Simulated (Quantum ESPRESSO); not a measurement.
**FeIrO in Quantum ESPRESSO: the effect of target pressure**

FeIrO:

```
Fe Ir O
1.0
     3.58375    0.00000    0.00000
    -1.79188    3.10362    0.00000
     0.00000    0.00000    3.07765
Fe Ir O
1 1 1
Direct
  0.00000 0.00000 0.50000
  0.33333 0.66667 0.50000
  0.66667 0.33333 0.00000
```

The cell was built by a generator and needn't be a form met in nature.

Alike in all runs:

- Program: Quantum ESPRESSO 7.5
- Task: phonons
- Functional: LDA
- Potentials or basis: GBRV 1.5 LDA
- Cutoff: 762 eV
- Density cutoff: 6095 eV
- k mesh: 4 × 4 × 4, shifted
- Occupations: fermi-dirac, width 0.05 eV
- Spin: collinear spin, ferromagnetic start
- Starting moments: [3.0, 0.6, 0.0] μB

Each run relaxes the cell or the atoms first.

```tsv
target pressure	relaxed volume (Å³/atom)	moment (μB)	highest phonon frequency (cm⁻¹)
0 GPa	11.54	2.40	266
3 GPa	11.37	2.27	247
8 GPa	11.11	2.06	234
15 GPa	?	?	?
```

Q: What does the run with target pressure 15 GPa give?

A: Relaxed volume 10.80 Å³/atom; moment 1.81 μB; highest phonon frequency 270 cm⁻¹.

Worked out: A straight line through the other rows of the relaxed volume, of slope -0.0536 Å³/atom per GPa, extrapolates to 10.73 Å³/atom, against the run's 10.80. A straight line through the other rows of the moment, of slope -0.0424 μB per GPa, extrapolates to 1.76 μB, against the run's 1.81. A straight line through the other rows of the highest phonon frequency, of slope -3.86 cm⁻¹ per GPa, extrapolates to 205 cm⁻¹, against the run's 270.

Caveats: all runs use coarse meshes; the mesh is thin for the phonons of a metal; some modes are imaginary; a cell with one magnetic atom can't hold antiferromagnetic order, which such compounds often take; the cell is more than 3 GPa from zero pressure, which shifts response properties (some runs).

Time and hardware: 4 timed runs behind this (LDA phonon) took 4.2 to 5 min of wall time each, on 4 MPI ranks of Arm Neoverse V2. The hosts were shared, so the times are rough.
